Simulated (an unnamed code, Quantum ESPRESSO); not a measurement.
# Thickness dependence of 2H-MoS2, part 4 of 7

Wanted: polarisability and band edges of 2H-MoS2, layer by layer.

Quantum ESPRESSO 7.5; plane-wave DFT, PBE, GBRV ultrasoft pseudopotentials; geometry by the unnamed code with PAW datasets.

So far. Step 6 (Potential by pp.x, 1 layer): The slope in the vacuum is 0.100 eV/Å for an applied 0.10 V/Å, as it should be. Step 7 (Bands along a path, 1 layer: no field): Along this path the valence top lies at Γ and the conduction bottom at K. The valence levels at Γ and K lie only 0.02 eV apart, so strain, functional or spin-orbit coupling can change their order; in real monolayers of this family spin-orbit coupling lifts K.

## Step 9: Geometry from the unnamed code, 2 layers

Level of this step: plane-wave DFT, PBE-D3(BJ), unnamed-code PAW (unnamed code).

System of this step: 2H-MoS2, 2 layers, AA' stacking. The cell holds 6 atoms: 4 S and 2 Mo. Cell: a = 3.180 Å, b = 3.180 Å, c = 26.825 Å, α = 90.0°, β = 90.0°, γ = 120.0°. It derives from MoS2. Vacuum lies along c.

Input file input.yaml:

```yaml
crystal:
  lattice:
    - [3.18, 0.0, 0.0]
    - [-1.59, 2.753960784, 0.0]
    - [0.0, 0.0, 26.825195476]
  atoms:
    - { symbol: S, position: [0.3333333333, 0.6666666667, 0.3168662837] }
    - { symbol: Mo, position: [0.0, 0.0, 0.3776784731] }
    - { symbol: S, position: [0.3333333333, 0.6666666667, 0.4384906626] }
    - { symbol: S, position: [0.0, 0.0, 0.5615093374] }
    - { symbol: Mo, position: [0.3333333333, 0.6666666667, 0.6223215269] }
    - { symbol: S, position: [0.0, 0.0, 0.6831337163] }
kpoints:
  mp_grid: { grid: [12, 12, 1] }
hamiltonian:
  xc: pbe
  dispersion: d3bj
scf:
  occupations: { method: fermi_dirac, width: 0.05 }
  convergence: { dr2_threshold: 1.0e-08 }
efield:
  axis: 3
  dipole_correction: true
  ramp_position: 0.97
  ramp_width: 0.04
relax:
  f_tol: 0.01
  cell: { fix: [c, alpha, beta] }
output:
  write_potential: true
  write_density: true
  volumetric_format: npy
```

Started as:

```bash
dft run input.yaml --threads 4 --pin off --max-ram 8192MiB --backend cpu --events-out ev --progress --plain --runs-dir out
```

Numbers of over 12 decimals in the logs are rounded to 6 here.

The log of the run:

```text
[...]
Crystal: 6 atoms, lattice volume = 234.924 Å³
Basis set: ecut = 420 eV, 4613 PW (Γ), exchange–correlation on 48×48×360 points (8 copies of the dense FFT grid, shifted against one another)
Bands: 32, of which v1, the nominal top of the filled ones, is band 26 counted from 1 (25 counted from 0)
Symmetry: 6 space group operations
k-points: 19 of 144 (time reversal used)
[...]
SCF iter   1: F=—  HF=-13527.559240 eV  |F-HF|=—  |Δ(HF+E_count)|=         —  Δρ=3.94e-3  dr2=9.22e-2  ethr=1.77e-3  p=0.000 e·Å  D=2.16e-4 V/Å  ΔV_dip=-0.01 eV  dr2_dipole=1.68e-7  V_vac-E_F(+/−)=5.04/5.05 eV  ⟨swp⟩=9.6  Hψ=3276  notcnv=0
[...]
SCF iter  10: F=-13527.567107 eV  HF=-13527.567107 eV  |F-HF|=1.24e-9  |Δ(HF+E_count)|=   1.34e-9  Δρ=6.72e-7  dr2=2.35e-9  ethr=1.92e-11  p=0.000 e·Å  D=1.03e-6 V/Å  ΔV_dip=-0.00 eV  dr2_dipole=3.27e-11  V_vac-E_F(+/−)=5.08/5.08 eV  ⟨swp⟩=9.2  Hψ=3960  notcnv=0
SCF 1 converged in 10 iterations: F = -13527.567107 eV  dr2 = 2.35e-9
[...]
relax step   1: F+E_penalty+E_count = -13527.56710724 eV  Δ(F+E_penalty+E_count) = +0.000e0 eV  max|allowed force component| = 1.250e0 eV/Å  Δτ_max = 0.0000 Å  P = -3.871 GPa  Ω = 234.924 Å³  fix = [c, alpha, beta]  reactions: c -5.897 GPa  (10 SCF iters, accepted)
Crystal: 6 atoms, lattice volume = 233.196 Å³
Basis set: ecut = 420 eV, 4505 PW (Γ), exchange–correlation on 48×48×360 points (8 copies of the dense FFT grid, shifted against one another)
[...]
SCF iter  10: F=-13527.727218 eV  HF=-13527.727218 eV  |F-HF|=2.89e-9  |Δ(HF+E_count)|=   1.05e-8  Δρ=8.84e-7  dr2=4.20e-9  ethr=1.05e-11  p=0.000 e·Å  D=3.46e-7 V/Å  ΔV_dip=-0.00 eV  dr2_dipole=2.57e-10  V_vac-E_F(+/−)=4.96/4.96 eV  ⟨swp⟩=7.9  Hψ=4478  notcnv=0
SCF 2 converged in 10 iterations: F = -13527.727218 eV  dr2 = 4.20e-9
[...]
relax step   2: F+E_penalty+E_count = -13527.72721783 eV  Δ(F+E_penalty+E_count) = -1.601e-1 eV  max|allowed force component| = 7.339e-1 eV/Å  Δτ_max = 0.1927 Å  P = +1.007 GPa  Ω = 233.196 Å³  energy of the carried Pulay correction = +8.430e-5 eV  fix = [c, alpha, beta]  reactions: c +2.428 GPa  (10 SCF iters, accepted)
Crystal: 6 atoms, lattice volume = 229.366 Å³
Basis set: ecut = 420 eV, 4445 PW (Γ), exchange–correlation on 48×48×360 points (8 copies of the dense FFT grid, shifted against one another)
[...]
SCF iter   9: F=-13527.799394 eV  HF=-13527.799394 eV  |F-HF|=1.89e-10  |Δ(HF+E_count)|=   9.74e-8  Δρ=9.25e-7  dr2=3.91e-9  ethr=1.92e-11  p=-0.000 e·Å  D=-2.30e-7 V/Å  ΔV_dip=0.00 eV  dr2_dipole=2.03e-10  V_vac-E_F(+/−)=4.89/4.89 eV  ⟨swp⟩=9.3  Hψ=4998  notcnv=0
SCF 3 converged in 9 iterations: F = -13527.799394 eV  dr2 = 3.91e-9
relax step   3: F+E_penalty+E_count = -13527.79939395 eV  Δ(F+E_penalty+E_count) = -7.218e-2 eV  max|allowed force component| = 8.856e-2 eV/Å  Δτ_max = 0.1913 Å  P = +0.034 GPa  Ω = 229.366 Å³  energy of the carried Pulay correction = +2.734e-4 eV  fix = [c, alpha, beta]  reactions: c -0.412 GPa  (9 SCF iters, accepted)
[...]
relax step   4: F+E_penalty+E_count = -13527.80116847 eV  Δ(F+E_penalty+E_count) = -1.775e-3 eV  max|allowed force component| = 1.779e-2 eV/Å  Δτ_max = 0.0500 Å  P = +0.037 GPa  Ω = 230.858 Å³  energy of the carried Pulay correction = +1.994e-4 eV  fix = [c, alpha, beta]  reactions: c +0.122 GPa  (9 SCF iters, accepted)
[...]
relax step   5: F+E_penalty+E_count = -13527.80186167 eV  Δ(F+E_penalty+E_count) = -6.932e-4 eV  max|allowed force component| = 7.054e-3 eV/Å  Δτ_max = 0.0206 Å  P = +0.009 GPa  Ω = 230.760 Å³  energy of the carried Pulay correction = +2.042e-4 eV  fix = [c, alpha, beta]  reactions: c +0.020 GPa  (8 SCF iters, accepted)
[...]
SCF iter   3: F=-13527.801660 eV  HF=-13527.801660 eV  |F-HF|=3.78e-9  |Δ(HF+E_count)|=   1.75e-8  Δρ=1.10e-6  dr2=4.79e-9  ethr=1.92e-11  p=0.000 e·Å  D=1.69e-6 V/Å  ΔV_dip=-0.00 eV  dr2_dipole=5.74e-12  V_vac-E_F(+/−)=4.86/4.86 eV  ⟨swp⟩=12.4  Hψ=4661  notcnv=0
SCF 6 converged in 3 iterations: F = -13527.801660 eV  dr2 = 4.79e-9
relax step   6: F+E_penalty+E_count = -13527.80165981 eV  Δ(F+E_penalty+E_count) = +2.019e-4 eV  max|allowed force component| = 7.055e-3 eV/Å  Δτ_max = 0.0000 Å  P = +0.010 GPa  Ω = 230.760 Å³  fix = [c, alpha, beta]  reactions: c +0.021 GPa  stress off target by 4.18e-3 GPa on what of the cell is left free  SCF on the basis re-selected at this cell (its energy is not comparable with the rows above)  (3 SCF iters)
basis re-selected at this cell: Δ(F+E_penalty+E_count) = +2.019e-4 eV, ΔP = +0.001 GPa vs the last step (what re-selecting the basis moved, of the pressure what is left beyond the Pulay correction that the steps carried, after the strain that the cell walked since its last selection, with what the two solves' SCF thresholds leave and, on support functions, any second-order correction that the steps lacked; it is no m [...]
SCF converged after 3 iterations
Free energy (F): -13527.801660 eV
[...]
Internal energy: -13527.801659 eV  (E = F + TS)
E sigma→0 (E₀):  -13527.801660 eV
Entropy (-TS):   -0.000000 eV (-0.000 meV/atom)
Fermi energy:    2.634966 eV
Dipole field:    D = -0.000001 V/Å  (p = -0.000002 e·Å, saw-weighted, corrected)
Work function:   Φ+ = 4.8623 eV   Φ− = 4.8622 eV
[...]
--- Forces (eV/Å), atoms counted from 1 ---
  atom   1  S     -0.00000000    -0.00000000    -0.00004148
  atom   2  Mo    -0.00000000    -0.00000000    -0.00705370
  atom   3  S     -0.00000000    -0.00000000     0.00105851
  atom   4  S      0.00000000     0.00000000    -0.00105461
  atom   5  Mo     0.00000000     0.00000000     0.00705475
  atom   6  S      0.00000000     0.00000000     0.00003698
  max |Σ_I F_I| component: 4.44e-7 eV/Å
--- Stress (GPa, compression-positive) ---
        0.004176       0.000000      -0.000000
       -0.000000       0.004176       0.000000
       -0.000000       0.000000       0.020836
  P = ⅓ Tr σ = 0.0097 GPa (0.097 kbar)
--- Band table (eV; the first three rows and the last of 19) ---
  k-point 0: bands = [... 22 lower, 0.1345, 0.2946, 1.3093, 2.0820, 4.3923, 4.3923, 4.4164, 4.4164, ... 2 higher]
  k-point 1: bands = [... 22 lower, 0.2618, 0.6497, 1.2949, 1.9274, 4.2748, 4.2889, 4.3681, 4.4213, ... 2 higher]
  k-point 2: bands = [... 22 lower, 0.2879, 0.7030, 1.1568, 1.4313, 3.8221, 4.0477, 4.1737, 4.1883, ... 2 higher]
  k-point 18: bands = [... 22 lower, -0.5708, -0.5708, 1.5136, 1.6152, 3.3573, 3.3573, 4.2825, 4.8804, ... 2 higher]
--- Relaxed structure (5 steps of the walk, 5 accepted, 1 SCFs on fresh bases) ---
[...]
cell:  # Å, volume = 230.7599 Å³
    - [3.151689, 0.0, 0]
    - [-1.575845, 2.729443, 0]
    - [0, 0, 26.825195476]
  atoms:
    - { symbol: S, position: [0.333333, 0.666667, 0.328838] }
    - { symbol: Mo, position: [1.037998472972326e-17, -2.775557561562893e-17, 0.387277] }
    - { symbol: S, position: [0.333333, 0.666667, 0.445643] }
    - { symbol: S, position: [-7.735126371524435e-18, -2.7755575615628886e-17, 0.554357] }
    - { symbol: Mo, position: [0.333333, 0.666667, 0.612723] }
    - { symbol: S, position: [-1.2946637928726807e-17, -2.7755575615628895e-17, 0.671162] }
```

Wall time 21 s (4 threads of Arm Neoverse V1, shared host); peak memory 0.56 GiB.

The steps of the relaxation:

```csv
step,energy less that of the first step (eV),largest force component (eV/Å),pressure (GPa),volume (Å³)
1,0.0000,1.2503,-3.87,234.92
2,-0.1601,0.7339,1.01,233.20
3,-0.2323,0.0886,0.03,229.37
4,-0.2341,0.0178,0.04,230.86
5,-0.2348,0.0071,0.01,230.76
6*,-0.2346,0.0071,0.01,230.76
```

Relaxation steps marked * repeat the geometry before them on a plane-wave basis chosen anew for their cell, so energy and pressure can jump there.

Forces are held to the 6 operations that the run works with; a distortion that breaks them can't arise in this run.

```csv
cell as run,before,after,change
a (Å),3.180,3.152,-0.9 %
b (Å),3.180,3.152,-0.9 %
```

The atoms that moved most (Å, along periodic axes as changes of fractional coordinates times the final cell, across vacuum about the mean position):

```csv
atom,dx,dy,dz,length
S6,0.000,0.000,-0.321,0.321
S1,0.000,0.000,0.321,0.321
Mo2,0.000,0.000,0.257,0.257
Mo5,0.000,0.000,-0.257,0.257
S4,0.000,0.000,-0.192,0.192
S3,0.000,0.000,0.192,0.192
```

The relaxed structure:

```cif
data_structure
_symmetry_space_group_name_H-M 'P 1'
_symmetry_Int_Tables_number 1
_cell_length_a 3.1517
_cell_length_b 3.1517
_cell_length_c 26.8252
_cell_angle_alpha 90.000
_cell_angle_beta 90.000
_cell_angle_gamma 120.000
_cell_volume 230.76
loop_
_atom_site_label
_atom_site_type_symbol
_atom_site_fract_x
_atom_site_fract_y
_atom_site_fract_z
_atom_site_occupancy
S1 S 0.33333 0.66667 0.32884 1
Mo2 Mo 0.00000 0.00000 0.38728 1
S3 S 0.33333 0.66667 0.44564 1
S4 S 0.00000 0.00000 0.55436 1
Mo5 Mo 0.33333 0.66667 0.61272 1
S6 S 0.00000 0.00000 0.67116 1
```

This step gave:

* free energy: -13527.8017 eV
* Fermi energy: 2.635 eV
* gap by band count: 1.201 eV
* dipole along the normal: -1.67e-6 e·Å
* vacuum level at the upper face over a Fermi level inside the gap: 4.862 eV
* vacuum level at the lower face over a Fermi level inside the gap: 4.862 eV

## Step 10: Self-consistent run, 2 layers: no field

Level of this step: plane-wave DFT, PBE, GBRV ultrasoft pseudopotentials (Quantum ESPRESSO 7.5).

Input file n2.f0.in:

```
&control
  prefix = 'n2.f0'
  outdir = './out'
  pseudo_dir = './pseudo'
  calculation = 'scf'
  tprnfor = .true.
  tefield = .true.
  dipfield = .true.
/
&system
  ibrav = 0
  nat = 6
  ntyp = 2
  ecutwfc = 40
  ecutrho = 200
  occupations = 'smearing'
  smearing = 'fd'
  degauss = 0.004
  edir = 3
  emaxpos = 0.97
  eopreg = 0.04
  eamp = 0.0
  nbnd = 30
/
&electrons
  conv_thr = 1e-09
  mixing_beta = 0.4
  electron_maxstep = 120
  mixing_mode = 'plain'
/
ATOMIC_SPECIES
  S   32.0600  s_pbe_v1.4.uspp.F.UPF
  Mo  95.9500  mo_pbe_v1.uspp.F.UPF
CELL_PARAMETERS angstrom
  3.15168927503616 0.00000000000000 -0.00000000000000
  -1.57584463751808 2.72944297701627 0.00000000000000
  -0.00000000000000 0.00000000000000 26.82519547600000
ATOMIC_POSITIONS crystal
  S   0.333333333333 0.666666666667 0.328838143044
  Mo  0.000000000000 -0.000000000000 0.387276928276
  S   0.333333333333 0.666666666667 0.445643395770
  S   -0.000000000000 -0.000000000000 0.554356603972
  Mo  0.333333333333 0.666666666667 0.612723072623
  S   -0.000000000000 -0.000000000000 0.671161856314
K_POINTS automatic
  12 12 1 0 0 0
```

Started as:

```bash
OMP_NUM_THREADS=1 mpirun -n 4 pw.x -nk 4 -in n2.f0.in > n2.f0.out
```

The log of the run:

```text
[banner, memory and clock lines left out]
Program PWSCF v.7.5 starts
[...]
number of electrons       =        52.00
     number of Kohn-Sham states=           30
     kinetic-energy cutoff     =      40.0000  Ry
     charge density cutoff     =     200.0000  Ry
[...]
number of k points=    74  Fermi-Dirac smearing, width (Ry)=  0.0040
[...]
Dense  grid:    74683 G-vectors     FFT dimensions: (  27,  27, 240)
[...]
negative rho (up, down):  3.342E-03 0.000E+00
[...]
Starting wfcs are   42 randomized atomic wfcs
[...]
negative rho (up, down):  3.381E-03 0.000E+00
[...]
estimated scf accuracy    <       0.22155753 Ry
[...]
negative rho (up, down):  3.366E-03 0.000E+00
[...]
estimated scf accuracy    <       0.08086840 Ry
[...]
negative rho (up, down):  3.383E-03 0.000E+00
[...]
estimated scf accuracy    <       0.01766667 Ry
[...]
negative rho (up, down):  3.384E-03 0.000E+00
[...]
estimated scf accuracy    <       0.00932063 Ry
[...]
negative rho (up, down):  3.373E-03 0.000E+00
[...]
estimated scf accuracy    <       0.00186698 Ry
[...]
negative rho (up, down):  3.371E-03 0.000E+00
[...]
estimated scf accuracy    <       0.00117783 Ry
[...]
negative rho (up, down):  3.370E-03 0.000E+00
[...]
estimated scf accuracy    <       0.00005468 Ry
[...]
negative rho (up, down):  3.369E-03 0.000E+00
[...]
estimated scf accuracy    <       0.00012004 Ry
[...]
negative rho (up, down):  3.368E-03 0.000E+00
[...]
estimated scf accuracy    <       0.00002328 Ry
[...]
negative rho (up, down):  3.367E-03 0.000E+00
[...]
estimated scf accuracy    <       0.00000329 Ry
[...]
negative rho (up, down):  3.367E-03 0.000E+00
[...]
estimated scf accuracy    <       0.00000093 Ry
[...]
negative rho (up, down):  3.367E-03 0.000E+00
[...]
estimated scf accuracy    <       0.00000069 Ry
[...]
negative rho (up, down):  3.367E-03 0.000E+00
[...]
estimated scf accuracy    <       0.00000004 Ry
[...]
negative rho (up, down):  3.367E-03 0.000E+00
[...]
estimated scf accuracy    <       0.00000006 Ry
[...]
negative rho (up, down):  3.367E-03 0.000E+00
[...]
Total length         48.6646 bohr
[...]
estimated scf accuracy    <          2.2E-09 Ry
[...]
negative rho (up, down):  3.367E-03 0.000E+00
[...]
Computed dipole along edir(3) :
        Dipole                0.0000 Ry au,          0.0001 Debye
        Dipole field          0.0000 Ry au,
        Potential amp.       -0.0000 Ry
        Total length         48.6646 bohr
[...]
the Fermi energy is     2.6697 ev
!    total energy              =    -375.45735760 Ry
     estimated scf accuracy    <          9.7E-10 Ry
     smearing contrib. (-TS)   =      -0.00000008 Ry
     internal energy E=F+TS    =    -375.45735752 Ry
[...]
one-electron contribution =   -3304.78824323 Ry
     hartree contribution      =    1658.14164178 Ry
     xc contribution           =     -72.65094113 Ry
     ewald contribution        =    1343.84018506 Ry
     electric field correction =       0.00000000 Ry
     convergence has been achieved in  16 iterations
     negative rho (up, down):  3.367E-03 0.000E+00
[...]
Total force =     0.007560     Total SCF correction =     0.000221
[...]
```

Numbers from this step:

| Quantity | Value |
| --- | --- |
| free energy | -5108.3576 eV |
| Fermi energy | 2.670 eV |
| dipole along the normal | 2.08e-5 e·Å |
| valence top, on the run's zero | 2.120 eV |
| conduction bottom, on the run's zero | 3.323 eV |
| gap by band count | 1.203 eV |

## Step 11: Electrostatic potential, 2 layers

Input file n2.f0.pot.in:

```
&inputpp
  prefix = 'n2.f0'
  outdir = './out'
  filplot = 'n2.f0.pot.dat'
  plot_num = 11
/
```

Started as:

```bash
OMP_NUM_THREADS=1 mpirun -n 4 pp.x -in n2.f0.pot.in > n2.f0.pot.out
```

This step gave:

```
slope of the potential above                                          : 2.41e-5 eV/Å
upper vacuum line continued to the top atoms, over the valence top    : 5.418 eV
slope of the potential below                                          : -2.04e-5 eV/Å
lower vacuum line continued to the bottom atoms, over the valence top : 5.418 eV
vacuum level at the upper face over the valence top of the mesh       : 5.418 eV
vacuum level at the lower face over the valence top of the mesh       : 5.418 eV
```

## Step 12: Ground state, 2 layers: field 0.1 V/Å

n2.f1.in is the input of step 10 with these lines changed:

```diff
@@ -1,3 +1,3 @@
 &control
-  prefix = 'n2.f0'
+  prefix = 'n2.f1'
   outdir = './out'
@@ -21,3 +21,3 @@
   eopreg = 0.04
-  eamp = 0.0
+  eamp = 0.00194469
   nbnd = 30
@@ -29,2 +29,3 @@
   mixing_mode = 'plain'
+  startingpot = 'file'
 /
```

Started as:

```bash
cp -r out/n2.f0.save out/n2.f1.save
OMP_NUM_THREADS=1 mpirun -n 4 pw.x -nk 4 -in n2.f1.in > n2.f1.out
```

The log of the run:

```text
[banner, memory and clock lines left out]
Program PWSCF v.7.5 starts
[...]
number of electrons       =        52.00
     number of Kohn-Sham states=           30
     kinetic-energy cutoff     =      40.0000  Ry
     charge density cutoff     =     200.0000  Ry
[...]
number of k points=    74  Fermi-Dirac smearing, width (Ry)=  0.0040
[...]
Dense  grid:    74683 G-vectors     FFT dimensions: (  27,  27, 240)
[...]
The initial density is read from file :
[...]
negative rho (up, down):  3.367E-03 0.000E+00
[...]
Starting wfcs are   42 randomized atomic wfcs
[...]
negative rho (up, down):  3.365E-03 0.000E+00
[...]
estimated scf accuracy    <       0.01921173 Ry
[...]
negative rho (up, down):  3.367E-03 0.000E+00
[...]
estimated scf accuracy    <       0.29731328 Ry
[...]
negative rho (up, down):  3.366E-03 0.000E+00
[...]
estimated scf accuracy    <       0.00024872 Ry
[...]
negative rho (up, down):  3.365E-03 0.000E+00
[...]
estimated scf accuracy    <       0.00006091 Ry
[...]
negative rho (up, down):  3.365E-03 0.000E+00
[...]
estimated scf accuracy    <       0.00003238 Ry
[...]
negative rho (up, down):  3.366E-03 0.000E+00
[...]
estimated scf accuracy    <       0.00000148 Ry
[...]
negative rho (up, down):  3.366E-03 0.000E+00
[...]
estimated scf accuracy    <       0.00000140 Ry
[...]
negative rho (up, down):  3.366E-03 0.000E+00
[...]
estimated scf accuracy    <       0.00000051 Ry
[...]
negative rho (up, down):  3.366E-03 0.000E+00
[...]
estimated scf accuracy    <       0.00000039 Ry
[...]
negative rho (up, down):  3.366E-03 0.000E+00
[...]
estimated scf accuracy    <       0.00000007 Ry
[...]
negative rho (up, down):  3.366E-03 0.000E+00
[...]
estimated scf accuracy    <       0.00000004 Ry
[...]
negative rho (up, down):  3.366E-03 0.000E+00
[...]
estimated scf accuracy    <          6.9E-09 Ry
[...]
negative rho (up, down):  3.366E-03 0.000E+00
[...]
Computed dipole along edir(3) :
        Dipole                0.0926 Ry au,          0.2355 Debye
        Dipole field          0.0007 Ry au,
        E field amplitude [Ha a.u.]:  1.9447E-03
        Potential amp.        0.1165 Ry
        Total length         48.6646 bohr
[...]
the Fermi energy is     2.6841 ev
!    total energy              =    -375.45753788 Ry
     estimated scf accuracy    <          1.6E-10 Ry
     smearing contrib. (-TS)   =      -0.00000008 Ry
     internal energy E=F+TS    =    -375.45753780 Ry
[...]
one-electron contribution =   -3304.78635447 Ry
     hartree contribution      =    1658.13984479 Ry
     xc contribution           =     -72.65092213 Ry
     ewald contribution        =    1343.84018506 Ry
     electric field correction =      -0.00029106 Ry
     convergence has been achieved in  13 iterations
     negative rho (up, down):  3.366E-03 0.000E+00
[...]
Total force =     0.007594     Total SCF correction =     0.000078
[...]
```

Numbers from this step:

```
free energy                          : -5108.3600 eV
Fermi energy                         : 2.684 eV
dipole along the normal              : 0.04903 e·Å
valence top, on the run's zero       : 2.138 eV
conduction bottom, on the run's zero : 3.336 eV
gap by band count                    : 1.198 eV
```

## Step 13: Electrostatic potential, 2 layers

Input file n2.f1.pot.in:

```
&inputpp
  prefix = 'n2.f1'
  outdir = './out'
  filplot = 'n2.f1.pot.dat'
  plot_num = 11
/
```

Started as:

```bash
OMP_NUM_THREADS=1 mpirun -n 4 pp.x -in n2.f1.pot.in > n2.f1.pot.out
```

Numbers from this step:

| Property | Result |
| --- | --- |
| slope of the potential above | 0.1000 eV/Å |
| upper vacuum line continued to the top atoms, over the valence top | 5.360 eV |
| slope of the potential below | 0.09998 eV/Å |
| lower vacuum line continued to the bottom atoms, over the valence top | 5.473 eV |

The slope in the vacuum is 0.100 eV/Å for an applied 0.10 V/Å, as it should be.

(Part 4 of 7 ends here.)

[Logs are printed without paths, hosts, clocks, repeated set-up lines and the standing remarks that a program may print on its own settings, such as how far it seeks lower states.]

[Hosts, paths, dates, database ids (printed as entryN), source tags and the programs' standing remarks are cut or masked in the printed files.]

[Maps of the electrostatic potential energy from the unnamed code leave out the sawtooth potential of an applied field or a dipole correction, so their vacuum need not be flat; planar profiles and work functions include it.]
